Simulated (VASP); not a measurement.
# CH₄O: training a force field on the fly

CH₄O, molecule in box, 6 atoms in the cell. PBE, machine-learned force field trained on the fly; PAW potentials C, O, H (PBE set).

## Input

INCAR.step1:
```
ALGO = Fast ; ANDERSEN_PROB = 0.1
EDIFF = 1E-5 ; ENCUT = 400
IBRION = 0 ; ISIF = 2
ISMEAR = 0 ; ISYM = 0
LCHARG = F ; LREAL = F
LWAVE = F ; MDALGO = 1
ML_CTIFOR = 1E-6 ; ML_ICRITERIA = 0
ML_LMLFF = T ; ML_MODE = train
ML_NMDINT = 1 ; ML_WTSIF = 1E-10
NELM = 100 ; NELMIN = 4
NSW = 160 ; POTIM = 0.7
PREC = Normal ; RANDOM_SEED = 275206 0 0
SIGMA = 0.05 ; TEBEG = 300
```

INCAR.step2:
```
ALGO = Fast ; EDIFF = 1E-5
ENCUT = 400 ; IBRION = 0
ISIF = 2 ; ISMEAR = 0
ISYM = 0 ; LANGEVIN_GAMMA = 10 10 10
LCHARG = F ; LREAL = F
LWAVE = F ; MDALGO = 3
ML_CTIFOR = 0.02 ; ML_LMLFF = T
ML_MODE = train ; ML_NMDINT = 2
ML_WTSIF = 1E-10 ; NELM = 100
NELMIN = 4 ; NSW = 2000
POTIM = 0.7 ; PREC = Normal
RANDOM_SEED = 803208 0 0 ; SIGMA = 0.05
TEBEG = 180 ; TEEND = 375
```

INCAR.step3:
```
ALGO = Fast ; EDIFF = 1E-5
ENCUT = 400 ; ISMEAR = 0
ISYM = 0 ; LCHARG = F
LREAL = F ; LWAVE = F
ML_LMLFF = T ; ML_MODE = refit
ML_WTSIF = 1E-10 ; NELM = 100
NELMIN = 4 ; PREC = Normal
SIGMA = 0.05
```

INCAR.step4:
```
ENCUT = 400 ; IBRION = -1
ISMEAR = 0 ; ISYM = 0
LCHARG = F ; LWAVE = F
ML_LMLFF = T ; ML_MODE = run
NSW = 0 ; NWRITE = 2
PREC = Normal ; SIGMA = 0.05
```

INCAR.step5:
```
ALGO = Fast ; EDIFF = 1E-5
ENCUT = 400 ; ISMEAR = 0
ISYM = 0 ; LCHARG = F
LREAL = F ; LWAVE = F
NELM = 100 ; NELMIN = 4
PREC = Normal ; SIGMA = 0.05
```

INCAR.step6:
```
EDIFFG = -2E-4 ; ENCUT = 400
IBRION = 2 ; ISIF = 2
ISMEAR = 0 ; ISYM = 0
LCHARG = F ; LWAVE = F
ML_LMLFF = T ; ML_MODE = run
NSW = 300 ; NWRITE = 0
PREC = Normal ; SIGMA = 0.05
```

KPOINTS:
```
k-points
0
Gamma
  1 1 1
```

POSCAR.step1:
```
H4CO
1.0
    8.0000000000      0.0000000000      0.0000000000
    0.0000000000      8.0000000000      0.0000000000
    0.0000000000      0.0000000000      8.5000000000
C O H
1 1 4
Direct
    0.4880687500      0.4728187500      0.4625235300
    0.4784937500      0.5383062500      0.6161470600
    0.3910312500      0.3776937500      0.4525000000
    0.6089687500      0.4132937500      0.4385823600
    0.4650312500      0.5680437400      0.3722058800
    0.5631312400      0.6223062500      0.6277941200
```

Commands (each step's output is kept before the next begins):
```
cat potpaw_PBE.64/C/POTCAR potpaw_PBE.64/O/POTCAR potpaw_PBE.64/H/POTCAR > POTCAR
cp INCAR.step1 INCAR
cp POSCAR.step1 POSCAR
mpirun -np 4 vasp_gam > vasp.out
cp ML_ABN ../ML_AB
cp CONTCAR POSCAR
cp ../ML_AB ML_AB
cp INCAR.step2 INCAR
mpirun -np 4 vasp_gam > vasp.out
cp ML_ABN ../ML_AB
cp CONTCAR POSCAR
cp ../ML_AB ML_AB
cp INCAR.step3 INCAR
mpirun -np 4 vasp_gam > vasp.out
cp ML_FFN ../ML_FF
cp ../ML_FF ML_FF
rm ML_AB
cp INCAR.step4 INCAR
mpirun -np 4 vasp_gam > vasp.out
cp INCAR.step5 INCAR
mpirun -np 4 vasp_gam > vasp.out
cp INCAR.step6 INCAR
cp POSCAR.step1 POSCAR
mpirun -np 4 vasp_gam > vasp.out
cp CONTCAR ../POSCAR.min
cp CONTCAR POSCAR
cp INCAR.step5 INCAR
mpirun -np 4 vasp_gam > vasp.out
cp INCAR.step4 INCAR
mpirun -np 4 vasp_gam > vasp.out
```

## Result

- Force error of the fit (eV/Å): 0.007
- Energy error of the fit (eV/atom): 0.0001
- DFT steps: 200

The training runs are MD at 180 to 375 K, 1.5 ps in all.

Between the last frame of the training run and the structure relaxed on the force field, the force field gives 0.087 eV and DFT 0.092 eV.

ML_LOGFILE.step1:
```
# STATUS This line describes the overall status of each step.
# STATUS
# STATUS nstep ..... MD time step or input structure counter
# STATUS state ..... One-word description of step action
# STATUS             - "accurate"  (1) : Errors are low, force field is used
# STATUS             - "threshold" (2) : Errors exceeded threshold, structure is sampled from ab initio
# STATUS             - "learning"  (3) : Stored configurations are used for training force field
# STATUS             - "critical"  (4) : Errors are high, ab initio sampling and learning is enforced
# STATUS             - "predict"   (5) : Force field is used in prediction mode only, no error checking
# STATUS             - "predfast"  (6) : Prediction mode only, no error checking, no error estimates
# STATUS             - "interval"  (7) : Errors exceeded threshold, but too close to last sampling (ML_NMDINT)
# STATUS is ........ Integer representation of above one-word description (integer in parenthesis)
# STATUS doabin .... Perform ab initio calculation (T/F)
# STATUS iff ....... Force field available (T/F, False after startup hints to possible convergence problems)
[... 34 lines left out ...]
BEEF                  157   9.22951353E-06   7.96844470E-03   3.80515296E-03   1.00000000E-06   1.52798424E-01   8.36912177E-02
BEEF                  158   8.70071896E-06   7.39573340E-03   3.48349768E-03   1.00000000E-06   1.48328909E-01   8.29556437E-02
BEEF                  159   8.32028279E-06   7.35341948E-03   3.36439156E-03   1.00000000E-06   1.45892007E-01   8.35226457E-02
BEEF                  160   8.85112637E-06   8.08499343E-03   3.63668114E-03   1.00000000E-06   1.42576815E-01   8.38017413E-02
ERR                   157   1.37889399E-04   1.82494278E-02   1.70034627E+00
ERR                   158   1.37410582E-04   1.83332948E-02   1.66416791E+00
ERR                   159   1.37140515E-04   1.82210400E-02   1.74520184E+00
ERR                   160   1.35600076E-04   1.83268424E-02   1.73786137E+00
```

ML_LOGFILE.step2:
```
# STATUS This line describes the overall status of each step.
# STATUS
# STATUS nstep ..... MD time step or input structure counter
# STATUS state ..... One-word description of step action
# STATUS             - "accurate"  (1) : Errors are low, force field is used
# STATUS             - "threshold" (2) : Errors exceeded threshold, structure is sampled from ab initio
# STATUS             - "learning"  (3) : Stored configurations are used for training force field
# STATUS             - "critical"  (4) : Errors are high, ab initio sampling and learning is enforced
# STATUS             - "predict"   (5) : Force field is used in prediction mode only, no error checking
# STATUS             - "predfast"  (6) : Prediction mode only, no error checking, no error estimates
# STATUS             - "interval"  (7) : Errors exceeded threshold, but too close to last sampling (ML_NMDINT)
# STATUS is ........ Integer representation of above one-word description (integer in parenthesis)
# STATUS doabin .... Perform ab initio calculation (T/F)
# STATUS iff ....... Force field available (T/F, False after startup hints to possible convergence problems)
[... 34 lines left out ...]
BEEF                 1997   3.90591773E-05   9.76138546E-03   4.38182419E-03   2.00000000E-02   1.06170044E-01   6.29205192E-02
BEEF                 1998   3.84946265E-05   9.55570605E-03   4.11238169E-03   2.00000000E-02   1.06926461E-01   6.32084614E-02
BEEF                 1999   3.77392834E-05   8.52431349E-03   3.72638444E-03   2.00000000E-02   1.07340224E-01   6.34450836E-02
BEEF                 2000   3.72536911E-05   7.27374644E-03   3.36932514E-03   2.00000000E-02   1.08511509E-01   6.37744686E-02
ERR                  1002   1.35984663E-04   1.64111287E-02   2.03124046E+00
ERR                  1296   1.50281734E-04   1.62690175E-02   2.12933420E+00
ERR                  1484   1.48839687E-04   1.65966665E-02   2.13291277E+00
ERR                  2000   1.52543808E-04   1.65639843E-02   2.25370816E+00
```

ML_LOGFILE.step3:
```
# STATUS This line describes the overall status of each step.
# STATUS
# STATUS nstep ..... MD time step or input structure counter
# STATUS state ..... One-word description of step action
# STATUS             - "accurate"  (1) : Errors are low, force field is used
# STATUS             - "threshold" (2) : Errors exceeded threshold, structure is sampled from ab initio
# STATUS             - "learning"  (3) : Stored configurations are used for training force field
# STATUS             - "critical"  (4) : Errors are high, ab initio sampling and learning is enforced
# STATUS             - "predict"   (5) : Force field is used in prediction mode only, no error checking
# STATUS             - "predfast"  (6) : Prediction mode only, no error checking, no error estimates
# STATUS             - "interval"  (7) : Errors exceeded threshold, but too close to last sampling (ML_NMDINT)
# STATUS is ........ Integer representation of above one-word description (integer in parenthesis)
# STATUS doabin .... Perform ab initio calculation (T/F)
# STATUS iff ....... Force field available (T/F, False after startup hints to possible convergence problems)
[... 20 lines left out ...]
# BEEF bee_ave_stress ... Bayesian error estimate of stresses (average) (kB)
# BEEF              nstep       bee_energy    bee_max_force    bee_ave_force        threshold   bee_max_stress   bee_ave_stress
# BEEF                  2                3                4                5                6                7                8
# SPRSC This line shows the results of sparsification regarding the number
# SPRSC of reference structures and local reference configurations.
# SPRSC
STATUS                  0  learning  3      T      F         0         0
STATUS                  1  accurate  1      F      T         1         1
SPRSC                   0       199       199 C         66        66 O         87        87 H        258       258
ERR                     0   8.21561763E-05   6.68695382E-03   2.17795180E+00
```

Limits: the nuclei move classically.

VASP 6.6.1 took 326 s on 4 cores (Intel Xeon Platinum 8488C (Sapphire Rapids)), a shared host.
